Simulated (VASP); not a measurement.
Write the native input for VASP 6.6.1 that does the following.

```
Task                   : single point
Functional             : LDA
Potentials or basis    : VASP PAW LDA potentials, release 64 (Ni, O)
Cutoff                 : 520 eV
k mesh                 : 8 × 8 × 7
Occupations            : gaussian, width 0.05 eV
Spin                   : collinear spin, zero start
Starting moments       : [0.0, 0.0] μB
Hubbard terms          : Ni d U = 7 eV
Further INCAR settings : ALGO = Normal; EDIFF = 1e-06
```

The structure of NiO lies in POSCAR:

```
NiO
1.0
    2.7830607900      0.0000000000      0.0000000000
   -1.3915303900      2.4102013400      0.0000000000
    0.0000000000      0.0000000000      2.7161294400
Ni O
1 1
Direct
    0.0000000000      0.0000000000      0.0000000000
    0.6666666667      0.3333333333      0.5000000000
```

Measurements of this composition are mostly on another form, of space group No. 225.

These files were run (other wordings do the same):

INCAR

```
SYSTEM = NiO
ALGO = Normal
EDIFF = 1E-6
ENCUT = 520
ISIF = 2
ISMEAR = 0
ISPIN = 2
LASPH = .True.
LCHARG = .False.
LDAU = .True.
LDAUJ = 0 0
LDAUL = 2 -1
LDAUPRINT = 1
LDAUTYPE = 2
LDAUU = 7 0
LMAXMIX = 4
LORBIT = 11
LREAL = .False.
LWAVE = .False.
MAGMOM = 0 0
NELM = 150
PREC = Accurate
SIGMA = 0.05
```

KPOINTS

```
k-points
0
Gamma
  8 8 7
  0 0 0
```

Potentials or basis: VASP PAW LDA potentials, release 64 (Ni, O).

Run with:

```console
$ cat potpaw_LDA.64/Ni/POTCAR potpaw_LDA.64/O/POTCAR > POTCAR
$ mpirun -np 1 vasp_std > vasp.out
```

Results of the run:

* Pressure: -30.5 GPa
* Band gap on the k mesh: none (metal or under the smearing width)
* Net moment: 0.00 μB per cell
* Valence electrons inside the program's atomic spheres: Ni 9.29; O 4.84

Caveat: the pressure on the cell as given is tens of GPa.

It took 15 s on 1 thread of Intel(R) Xeon(R) Platinum 8488C (Sapphire Rapids) (shared host), peak memory 0.13 GiB.
